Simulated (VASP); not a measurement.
# MgO2 (I4/mcm) in VASP: notebook

One crystal, MgO2, is run at these levels: PBE; tasks: relaxation of cell and atoms.

Everything below comes from runs of VASP 6.6.1. Logs are shortened: lines on timing, memory, paths and dates and some standing lists are left out, and cuts for length are marked.

**1. Starting point**

The structure is tetragonal, space group I4/mcm (No. 140). Conventional cell: a = 3.999 Å, b = 3.999 Å, c = 4.746 Å, α = 90.00°, β = 90.00°, γ = 90.00°. Mg (site symmetry 422) has 8 O at 2.00 Å as nearest neighbours. O (site symmetry m2m) has 1 O at 1.30 Å as nearest neighbours.

The cell was built by a generator and needn't be a form met in nature.

**2. Relaxation of cell and atoms, PBE, target pressure 104 GPa, at which the enthalpy is minimised**

Input file INCAR:

```
SYSTEM = MgO2
  ALGO = Normal
  EDIFF = 1E-7
  EDIFFG = -0.002
  ENCUT = 520
  GGA = PE
  IBRION = 2
  ISIF = 3
  ISMEAR = 0
  KPAR = 8
  LASPH = .TRUE.
  LCHARG = .FALSE.
  LREAL = .FALSE.
  LWAVE = .FALSE.
  NELM = 60
  NSW = 80
  PREC = Accurate
  PSTRESS = 1040.0
  SIGMA = 0.02
```

Input file KPOINTS:

```
k-points
0
G
  6 6 6
  0 0 0
```

Input file POSCAR:

```
MgO2
1.0
   -1.9997000000      1.9997000000      2.3729000000
    1.9997000000     -1.9997000000      2.3729000000
    1.9997000000      1.9997000000     -2.3729000000
Mg O
2 4
Direct
    0.2500000000      0.2500000000      0.0000000000
    0.7500000000      0.7500000000      0.0000000000
    0.1151000000      0.6151000000      0.7302000000
    0.6151000000      0.8849000000      0.5000000000
    0.8849000000      0.3849000000      0.2698000000
    0.3849000000      0.1151000000      0.5000000000
```

Potentials or basis: VASP PAW PBE potentials, release 64 (Mg, O).

The run is started by

```bash
$ cat potpaw_PBE.64/Mg/POTCAR potpaw_PBE.64/O/POTCAR > POTCAR
$ mpirun -np 8 vasp_std > vasp.out
```

OUTCAR:

```text
SYSTEM = MgO2
   EDIFF = 1E-7
   EDIFFG = -0.002
   ENCUT = 520
   GGA = PE
   IBRION = 2
   ISIF = 3
   ISMEAR = 0
   LASPH = .TRUE.
   LREAL = .FALSE.
   NELM = 60
   NSW = 80
   PREC = Accurate
   PSTRESS = 1040.0

 ion  position               nearest neighbor table
   1  0.250  0.250  0.000-   5 2.00   3 2.00   6 2.00   6 2.00   4 2.00   3 2.00   4 2.00   5 2.00
                             2 2.37   2 2.37   4 2.77   6 2.77   4 2.77   3 2.77   6 2.77   3 2.77
   2  0.750  0.750  0.000-   5 2.00   4 2.00   3 2.00   4 2.00   6 2.00   6 2.00   3 2.00   5 2.00
                             1 2.37   1 2.37   4 2.77   6 2.77   4 2.77   3 2.77   3 2.77   6 2.77
   3  0.115  0.615  0.730-   5 1.30   2 2.00   1 2.00   1 2.00   2 2.00   1 2.77   2 2.77   2 2.77
                             1 2.77
   4  0.615  0.885  0.500-   6 1.30   2 2.00   2 2.00   1 2.00   1 2.00   1 2.77   2 2.77   1 2.77
                             2 2.77
   5  0.885  0.385  0.270-   3 1.30   2 2.00   1 2.00   2 2.00   1 2.00   1 2.77   2 2.77   2 2.77
                             1 2.77
   6  0.385  0.115  0.500-   4 1.30   1 2.00   1 2.00   2 2.00   2 2.00   2 2.77   2 2.77   1 2.77
                             1 2.77

  LATTYP: Found a body centered tetragonal cell.
 ALAT       =     3.9994000000
 C/A-ratio  =     1.1866279942

  Lattice vectors:

 A1 = (  -1.9997000000,   1.9997000000,   2.3729000000)
 A2 = (   1.9997000000,  -1.9997000000,   2.3729000000)
 A3 = (   1.9997000000,   1.9997000000,  -2.3729000000)

Analysis of symmetry for initial positions (statically):
=====================================================================
 Subroutine PRICEL returns:
 Original cell was already a primitive cell.

 Routine SETGRP: Setting up the symmetry group for a
 body centered tetragonal supercell.

 Subroutine GETGRP returns: Found 16 space group operations
 (whereof  8 operations were pure point group operations)
 out of a pool of 16 trial point group operations.

The static configuration has the point symmetry C_4h.
 The point group associated with its full space group is D_4h.

Analysis of symmetry for dynamics (positions and initial velocities):
=====================================================================
 Subroutine PRICEL returns:
 Original cell was already a primitive cell.

 Routine SETGRP: Setting up the symmetry group for a
 body centered tetragonal supercell.

 Subroutine GETGRP returns: Found 16 space group operations
 (whereof  8 operations were pure point group operations)
 out of a pool of 16 trial point group operations.

The dynamic configuration has the point symmetry C_4h.
 The point group associated with its full space group is D_4h.

 Subroutine INISYM returns: Found 16 space group operations
[... 129 lines left out ...]
   LORBIT       =      0    0 simple, 1 ext, 2 COOP (PROOUT), +10 PAW based schemes
   GGA     = PE    functional components
   LHFCALC =     F    Hartree Fock is set to
   AEXX    =    0.0000 exact exchange contribution
   IVDW    =     0    specifies the selected vdW correction
   LEPSILON=     F    determine dielectric tensor
   LRPA    =     F    only Hartree local field effects (RPA)
 conjugate gradient relaxation of ions
 non-spin polarized calculation
 Gauss-broadening in eV      SIGMA  =   0.02
  energy-cutoff  :      520.00
  volume of cell :       37.96
 maximum number of plane-waves:      1041
   NGX = 13   NGY = 13   NGZ = 13

--------------------------------------- Ionic step        1  -------------------------------------------

 number of electron      27.9999987 magnetization

 Free energy of the ion-electron system (eV)
  ---------------------------------------------------
  ext. energy  EPLUGINS =         0.00000000
  ---------------------------------------------------
  free energy    TOTEN  =       -27.67945954 eV

  energy without entropy =      -27.67945954  energy(sigma->0) =      -27.67945954

------------------------ aborting loop because EDIFF is reached ----------------------------------------

  FORCE on cell =-STRESS in cart. coord.  units (eV):
  Direction    XX          YY          ZZ          XY          YZ          ZX
  --------------------------------------------------------------------------------------
  -------------------------------------------------------------------------------------
  Total       27.8373069     27.8373069     21.5164411      0.0000000     -0.0000000      0.0000000
  in kB     1175.0833655   1175.0833655    908.2635791      0.0000000     -0.0000000      0.0000000
  external PRESSURE =      46.1434367 kB  Pullay stress =    1040.0000000 kB
[... 109 lines left out ...]
  energy  without entropy=      -27.6417016855  energy(sigma->0) =      -27.64170169

  enthalpy is  TOTEN    =        -2.6541382313 eV   P V=       24.9875634542

[... ionic steps 4 to 12 ...]

--------------------------------------- Ionic step       13  -------------------------------------------

 number of electron      28.0000032 magnetization

------------------------ aborting loop because EDIFF is reached ----------------------------------------
[... 79 lines left out ...]
--------------------------------------- Ionic step       15  -------------------------------------------

 number of electron      28.0000032 magnetization

 Free energy of the ion-electron system (eV)
  ---------------------------------------------------
  ext. energy  EPLUGINS =         0.00000000
  ---------------------------------------------------
  free energy    TOTEN  =       -28.00437288 eV

  energy without entropy =      -28.00437288  energy(sigma->0) =      -28.00437288

 E-fermi :   8.8541     XC(G=0): -13.1099

 val. band max:        8.7103539432   @ k =   0.5000   0.5000   0.5000
 cond. band min:      12.4716340976   @ k =  -0.3333   0.1667   0.0000
 fundamental gap:      3.7612801544
 Fermi energy:         8.8541036064

 k-point     1 :       0.0000    0.0000    0.0000
  band No.  band energies     occupation
      1     -17.0121      2.00000
      2     -13.7309      2.00000
      3      -7.9244      2.00000
      4      -7.9244      2.00000
      5      -0.1976      2.00000
      6      -0.1277      2.00000
[... 481 lines left out ...]
      5      -0.6744      2.00000
      6      -0.4813      2.00000
[... 10 lines left out ...]
     17      19.9047      0.00000
     18      20.9589      0.00000

 [... further k-points ...]

------------------------ aborting loop because EDIFF is reached ----------------------------------------

  FORCE on cell =-STRESS in cart. coord.  units (eV):
  Direction    XX          YY          ZZ          XY          YZ          ZX
  --------------------------------------------------------------------------------------
  -------------------------------------------------------------------------------------
  Total       24.4341821     24.4341821     24.4344342      0.0000000      0.0000000      0.0000000
  in kB     1039.6558717   1039.6558717   1039.6666007      0.0000000      0.0000000      0.0000000
  external PRESSURE =      -0.3405520 kB  Pullay stress =    1040.0000000 kB
[... 25 lines left out ...]
  energy  without entropy=      -28.0043728761  energy(sigma->0) =      -28.00437288

  enthalpy is  TOTEN    =        -3.5621030552 eV   P V=       24.4422698209

 reached required accuracy - stopping structural energy minimisation
```

OSZICAR:

```text
N       E                     dE             d eps       ncg     rms          rms(c)
DAV:   1     0.171798937630E+03    0.17180E+03   -0.16491E+04  1080   0.153E+03
DAV:   2    -0.237267185700E+02   -0.19553E+03   -0.19010E+03  1346   0.332E+02
DAV:   3    -0.307326114005E+02   -0.70059E+01   -0.69899E+01  1456   0.677E+01
[... 132 lines left out ...]
DAV:   1    -0.280044196374E+02    0.64324E-02   -0.26839E-03  1134   0.472E-01    0.431E-02
DAV:   2    -0.280043830217E+02    0.36616E-04   -0.76054E-05  1160   0.753E-02    0.200E-02
DAV:   3    -0.280043737951E+02    0.92266E-05   -0.21474E-05  1224   0.363E-02    0.624E-03
DAV:   4    -0.280043729130E+02    0.88202E-06   -0.33084E-06  1158   0.150E-02    0.183E-03
DAV:   5    -0.280043728761E+02    0.36923E-07   -0.36043E-07  1082   0.478E-03
  15 F= -.35621031E+01 E0= -.35621031E+01  d E =-.106161E-03
```

CONTCAR:

```text
MgO2
   1.00000000000000
    -1.9972494154845999    1.9972494154846001    2.3599031519344491
     1.9972494154845999   -1.9972494154846001    2.3599031519344491
     1.9972494154845999    1.9972494154846001   -2.3599031519344491
  Mg              O
     2     4
Direct
     0.2500000000000000    0.2500000000000000    0.0000000000000000
     0.7500000000000000    0.7500000000000000    0.0000000000000000
     0.1246885326104524    0.6246885326104525    0.7493770652209045
     0.6246885326104525    0.8753114673895475    0.5000000000000000
     0.8753114673895475    0.3753114673895477    0.2506229347790881
     0.3753114673895477    0.1246885326104524    0.5000000000000000

  0.00000000E+00  0.00000000E+00  0.00000000E+00
  0.00000000E+00  0.00000000E+00  0.00000000E+00
  0.00000000E+00  0.00000000E+00  0.00000000E+00
  0.00000000E+00  0.00000000E+00  0.00000000E+00
  0.00000000E+00  0.00000000E+00  0.00000000E+00
  0.00000000E+00  0.00000000E+00  0.00000000E+00
```

Run time: 74 s. Hardware: 8 MPI ranks of Intel Xeon Platinum 8488C (Sapphire Rapids), shared host; peak memory 0.21 GiB.

Results:

```yaml
Free_energy: -28.0044 eV
Relaxed_volume: 6.28 Å³/atom
Relaxed_cell: a = 3.681 Å, b = 3.681 Å, c = 3.681 Å, α = 114.27°, β = 114.27°, γ = 100.24°
Space_group_after_relaxing_to_0.05_Å: I4/mcm (No. 140)
Energy_change_on_relaxing_the_enthalpy_is_what_falls: -54.2 meV/atom
Ionic_steps: 15
Pressure_after_relaxing: 104.0 GPa
Band_gap_on_the_k_mesh: 3.76 eV, indirect (least direct gap 4.70 eV)
```

Step by step:
```tsv
step	energy change (eV)	largest force (eV/Å)	pressure (GPa)	volume (Å³)
1	0.0000	5.2959	108.61	37.96
2	1.8281	4.0894	97.91	38.93
3	0.0378	3.6335	92.05	38.49
4	-0.5603	1.8800	93.57	38.27
5	-0.5673	1.0854	99.23	38.09
6	-0.6329	0.1341	96.72	38.15
7	-0.6273	0.0593	97.10	38.14
8	-0.6249	0.1276	97.24	38.14
9	0.1817	0.0398	114.87	36.91
10	-0.3046	0.0631	104.32	37.62
11	-0.2980	0.0619	104.46	37.61
12	-0.3186	0.0840	103.98	37.65
13	-0.3113	0.0317	104.15	37.63
14	-0.3314	0.0147	103.87	37.66
15	-0.3249	0.0005	103.97	37.65
```

Final structure:
```
CELL_PARAMETERS angstrom
-1.99725 1.99725 2.35990
1.99725 -1.99725 2.35990
1.99725 1.99725 -2.35990
ATOMIC_POSITIONS crystal
Mg 0.25000 0.25000 0.00000
Mg 0.75000 0.75000 0.00000
O 0.12469 0.62469 0.74938
O 0.62469 0.87531 0.50000
O 0.87531 0.37531 0.25062
O 0.37531 0.12469 0.50000
```

Caveat: the cell is relaxed towards a set pressure, so the enthalpy falls and the energy may rise. A k mesh can miss the band edges.

**3. Relaxation of cell and atoms, PBE, target pressure 104 GPa, at which the enthalpy is minimised**

This run uses another cell than the first one, of 6.28 Å³/atom, 0.992 times its volume.

INCAR is that of step 2.

KPOINTS is that of step 2.

Input file POSCAR:

```
MgO2                                    
1.0
   -1.9972494155      1.9972494155      2.3599031519
    1.9972494155     -1.9972494155      2.3599031519
    1.9972494155      1.9972494155     -2.3599031519
  Mg              O             
     2     4
Direct
     0.2500000000000000    0.2500000000000000    0.0000000000000000
     0.7500000000000000    0.7500000000000000    0.0000000000000000
     0.1246885326104524    0.6246885326104525    0.7493770652209045
     0.6246885326104525    0.8753114673895475    0.5000000000000000
     0.8753114673895475    0.3753114673895477    0.2506229347790881
     0.3753114673895477    0.1246885326104524    0.5000000000000000
```

Potentials or basis: VASP PAW PBE potentials, release 64 (Mg, O).

The run is started by

```bash
$ cat potpaw_PBE.64/Mg/POTCAR potpaw_PBE.64/O/POTCAR > POTCAR
$ mpirun -np 8 vasp_std > vasp.out
```

OUTCAR:

```text
SYSTEM = MgO2
   EDIFF = 1E-7
   EDIFFG = -0.002
   ENCUT = 520
   GGA = PE
   IBRION = 2
   ISIF = 3
   ISMEAR = 0
   LASPH = .TRUE.
   LREAL = .FALSE.
   NELM = 60
   NSW = 80
   PREC = Accurate
   PSTRESS = 1040.0

 ion  position               nearest neighbor table
   1  0.250  0.250  0.000-   5 1.97   3 1.97   4 1.97   6 1.97   6 1.97   4 1.97   3 1.97   5 1.97
                             2 2.36   2 2.36   4 2.80   4 2.80   6 2.80   6 2.80   3 2.80   5 2.80
   2  0.750  0.750  0.000-   5 1.97   3 1.97   4 1.97   6 1.97   4 1.97   6 1.97   3 1.97   5 1.97
                             1 2.36   1 2.36   4 2.80   6 2.80   4 2.80   6 2.80   3 2.80   5 2.80
   3  0.125  0.625  0.749-   5 1.41   2 1.97   1 1.97   1 1.97   2 1.97   2 2.80   1 2.80   1 2.80
                             2 2.80
   4  0.625  0.875  0.500-   6 1.41   2 1.97   1 1.97   2 1.97   1 1.97   1 2.80   2 2.80   1 2.80
                             2 2.80
   5  0.875  0.375  0.251-   3 1.41   2 1.97   1 1.97   2 1.97   1 1.97   1 2.80   2 2.80   2 2.80
                             1 2.80
   6  0.375  0.125  0.500-   4 1.41   1 1.97   2 1.97   1 1.97   2 1.97   2 2.80   2 2.80   1 2.80
                             1 2.80

  LATTYP: Found a body centered tetragonal cell.
 ALAT       =     3.9944988310
 C/A-ratio  =     1.1815765891
[... 206 lines left out ...]
      5      -0.1976      2.00000
      6      -0.1277      2.00000
[... 481 lines left out ...]
      5      -0.6743      2.00000
      6      -0.4812      2.00000
[... 10 lines left out ...]
     17      19.9048      0.00000
     18      20.9590      0.00000

 [... further k-points ...]

------------------------ aborting loop because EDIFF is reached ----------------------------------------

  FORCE on cell =-STRESS in cart. coord.  units (eV):
  Direction    XX          YY          ZZ          XY          YZ          ZX
  --------------------------------------------------------------------------------------
  -------------------------------------------------------------------------------------
  Total       24.4343727     24.4343727     24.4318317      0.0000000      0.0000000      0.0000000
  in kB     1039.6639843   1039.6639843   1039.5558664      0.0000000      0.0000000      0.0000000
  external PRESSURE =      -0.3720550 kB  Pullay stress =    1040.0000000 kB

 VOLUME and BASIS-vectors are now :
 -----------------------------------------------------------------------------
  energy-cutoff  :      520.00
  volume of cell :       37.65
      direct lattice vectors                 reciprocal lattice vectors
    -1.997249416  1.997249416  2.359903152     0.000000000  0.250344297  0.211873101
     1.997249416 -1.997249416  2.359903152     0.250344297  0.000000000  0.211873101
     1.997249416  1.997249416 -2.359903152     0.250344297  0.250344297  0.000000000

 POSITION                                       TOTAL-FORCE (eV/Angst)
 -----------------------------------------------------------------------------------
      0.00000      0.00000      1.17995         0.000000      0.000000      0.000000
      0.00000      0.00000      3.53985         0.000000     -0.000000      0.000000
      2.49532      0.49807     -0.00000        -0.000090     -0.000090     -0.000000
      1.49918      0.49807      2.35990         0.000090     -0.000090      0.000000
     -0.49807      1.49918      2.35990         0.000090      0.000090      0.000000
      0.49807      1.49918      0.00000        -0.000090      0.000090      0.000000
 -----------------------------------------------------------------------------------
    total drift:                                0.000000      0.000000     -0.000000

  FREE ENERGIE OF THE ION-ELECTRON SYSTEM (eV)
  ---------------------------------------------------
  free  energy   TOTEN  =       -28.0034627264 eV

  energy  without entropy=      -28.0034627264  energy(sigma->0) =      -28.00346273

  enthalpy is  TOTEN    =        -3.5611929055 eV   P V=       24.4422698210

 reached required accuracy - stopping structural energy minimisation
```

CONTCAR:

```text
MgO2
   1.00000000000000
    -1.9972494155000000    1.9972494155000000    2.3599031519000002
     1.9972494155000000   -1.9972494155000000    2.3599031519000002
     1.9972494155000000    1.9972494155000000   -2.3599031519000002
  Mg              O
     2     4
Direct
     0.2500000000000000    0.2500000000000000    0.0000000000000000
     0.7500000000000000    0.7500000000000000    0.0000000000000000
     0.1246885326104490    0.6246885326104490    0.7493770652209051
     0.6246885326104490    0.8753114673895510    0.5000000000000000
     0.8753114673895510    0.3753114673895510    0.2506229347790878
     0.3753114673895510    0.1246885326104490    0.5000000000000000

  0.00000000E+00  0.00000000E+00  0.00000000E+00
  0.00000000E+00  0.00000000E+00  0.00000000E+00
  0.00000000E+00  0.00000000E+00  0.00000000E+00
  0.00000000E+00  0.00000000E+00  0.00000000E+00
  0.00000000E+00  0.00000000E+00  0.00000000E+00
  0.00000000E+00  0.00000000E+00  0.00000000E+00
```

It took 8.9 s on 8 MPI ranks of Intel Xeon Platinum 8488C (Sapphire Rapids), shared host; peak memory 0.17 GiB.

Results:

| Property | Result |
| --- | --- |
| Free energy | -28.0035 eV |
| Pressure after relaxing | 104.0 GPa |
| Band gap on the k mesh | 3.76 eV, indirect (least direct gap 4.70 eV) |

Final structure:
```xyz
6
Lattice="-1.9972 1.9972 2.3599 1.9972 -1.9972 2.3599 1.9972 1.9972 -2.3599" Properties=species:S:1:pos:R:3 pbc="T T T"
Mg    0.0000    0.0000    1.1800
Mg    0.0000    0.0000    3.5399
O     2.4953    0.4981    0.0000
O     1.4992    0.4981    2.3599
O    -0.4981    1.4992    2.3599
O     0.4981    1.4992    0.0000
```

Caveat: the relaxation stopped at its first step, so nothing moved; the cell is relaxed towards a set pressure, so the enthalpy falls and the energy may rise. A k mesh can miss the band edges.
